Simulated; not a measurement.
Level of theory: DFT PBE, scalar-relativistic, plane waves, PAW. All cells share a 420 eV cutoff and Γ-centred k meshes spaced at most about 0.3 Å⁻¹ (about 0.25 or finer for metals, 2π included). No spin polarisation.

Temperature and zero-point effects are left out.

Two relaxed structures of YLu2F3:

1.

```yaml
crystal:
  lattice:
    - [5.78510, 0.00000, 0.00000]
    - [-2.89255, 5.01005, 0.00000]
    - [0.00000, 0.00000, 3.81302]
  atoms:
    - { symbol: Y, position: [0.00000, 0.00000, 0.00000] }
    - { symbol: Lu, position: [0.33333, 0.66667, 0.00000] }
    - { symbol: Lu, position: [0.66667, 0.33333, 0.00000] }
    - { symbol: F, position: [0.50000, 0.00000, 0.50000] }
    - { symbol: F, position: [0.50000, 0.50000, 0.50000] }
    - { symbol: F, position: [0.00000, 0.50000, 0.50000] }
```

2.

```yaml
crystal:
  lattice:
    - [2.86558, 1.65444, 4.72152]
    - [-2.86558, 1.65444, 4.72152]
    - [0.00000, -3.30889, 4.72152]
  atoms:
    - { symbol: Y, position: [0.50000, 0.50000, 0.50000] }
    - { symbol: Lu, position: [0.22653, 0.22653, 0.22653] }
    - { symbol: Lu, position: [0.77347, 0.77347, 0.77347] }
    - { symbol: F, position: [0.00000, 0.50000, 0.50000] }
    - { symbol: F, position: [0.50000, 0.50000, 0.00000] }
    - { symbol: F, position: [0.50000, 0.00000, 0.50000] }
```

Problem. Which form is favoured at zero pressure, and by what margin per atom?

Solution. Cell 2 is lower, by 293 meV/atom. Cell 1 has space group P6/mmm (No. 191), 18.4 Å³/atom and no gap on its mesh; cell 2 has space group R-3m (No. 166), 22.4 Å³/atom and no gap. Counting F atoms around Lu and Y (those within 1.25 times the shortest such distance or 1.15 times the sum of covalent radii, 1.27 where that leaves under three; the shortest distance is added where it exceeds 1.18 times the sum of covalent radii), cell 1 has Y 12 from 3.5 Å, Lu 6 and cell 2 has Y 6, Lu 3. The lower one is the more open, so pressure narrows the difference. In cell 1, Y is surrounded by 6 Lu at 3.34 Å, 12 F at 3.46 Å and 2 Y at 3.81 Å; Lu has 6 F at 2.53 Å, 3 Y at 3.34 Å and 3 Lu at 3.34 Å; around F lie 4 Lu at 2.53 Å, 4 F at 2.89 Å and 4 Y at 3.46 Å. In cell 2, Y is surrounded by 6 F at 2.88 Å, 6 Lu at 3.42 Å and 2 Lu at 3.87 Å; Lu has 3 F at 2.24 Å, 3 Y at 3.42 Å, 3 Lu at 3.72 Å and 1 Y at 3.87 Å; F has 2 Lu at 2.24 Å, 4 F at 2.87 Å and 2 Y at 2.88 Å. Both come from invented guesses.

Cells relaxed within their symmetry can be saddle points.
